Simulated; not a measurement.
Cu Kα1 powder pattern (kinematic, no thermal factors).
| 2θ (°) | relative intensity |
| --- | --- |
| 14.67 | 21 |
| 18.47 | 7 |
| 20.44 | 5 |
| 21.17 | 5 |
| 23.67 | 100 |
| 27.69 | 5 |
| 28.24 | 5 |
| 29.59 | 66 |
| 32.71 | 4 |
| 33.65 | 3 |
| 35.11 | 7 |
| 37.45 | 1 |
| 37.83 | 32 |
| 38.66 | 87 |
| 40.42 | 4 |
| 41.58 | 35 |
| 43.04 | 63 |
| 43.10 | 9 |
| 43.41 | 24 |
| 45.05 | 2 |
| 45.85 | 2 |
| 47.11 | 1 |
| 47.27 | 1 |
| 48.15 | 1 |
| 48.44 | 2 |
| 49.08 | 44 |
| 50.56 | 2 |
| 51.02 | 2 |
| 51.22 | 2 |
| 52.01 | 2 |
| 57.46 | 10 |
| 59.27 | 13 |
| 59.76 | 9 |
| 59.98 | 1 |
| 61.43 | 6 |
| 61.67 | 18 |
| 62.55 | 12 |
| 64.75 | 1 |
| 66.23 | 18 |
| 67.35 | 9 |
| 67.46 | 1 |
| 67.81 | 6 |
| 68.36 | 16 |
| 68.55 | 6 |
| 69.12 | 1 |
| 70.75 | 14 |
| 75.95 | 12 |
| 76.88 | 12 |
| 79.24 | 10 |
| 79.89 | 5 |
| 80.79 | 4 |
| 82.35 | 5 |
| 82.78 | 4 |
| 83.90 | 3 |
| 84.33 | 5 |
| 87.41 | 7 |
| 88.56 | 9 |

The pattern is computed from a structure relaxed with DFT PBE, scalar-relativistic, plane waves, PAW. No spin polarisation. Its elements are Si, Ta, Ti.

**Question.** Give the structure.

**Answer.** Ta3TiSi8.
Space group C222 (No. 21). a = 8.388 Å, b = 8.681 Å, c = 4.799 Å, α = 90.00°, β = 90.00°, γ = 90.00°
| atom | site | symmetry | x | y | z |
| --- | --- | --- | --- | --- | --- |
| Ti | 2b | 222 | 0.5000 | 0.0000 | 0.0000 |
| Ta | 2d | 222 | 0.0000 | 0.0000 | 0.5000 |
| Ta | 4k | ..2 | 0.2500 | 0.2500 | 0.2523 |
| Si | 4e | 2.. | 0.8451 | 0.0000 | 0.0000 |
| Si | 4f | 2.. | 0.3496 | 0.0000 | 0.5000 |
| Si | 8l | 1 | 0.4060 | 0.7520 | 0.2458 |

A pattern alone doesn't exclude other cells with like lines; this is the one computed.

The structure comes from a generated guess; another structure or a mixture of phases may lie lower.

Wall times with 12 atoms in the input, where recorded: PBE single point, 1.7 min; PBE cell relaxation, 1.7 min. They ran on 4 threads of Arm Neoverse V1. Launch command: `dft run input.yaml --threads 4 --pin off --max-ram 8192MiB --backend cpu --events-out ev --progress --plain --runs-dir out`. The times give a sense of scale, and aren't a controlled comparison. The hosts were shared, and the program was a development build.
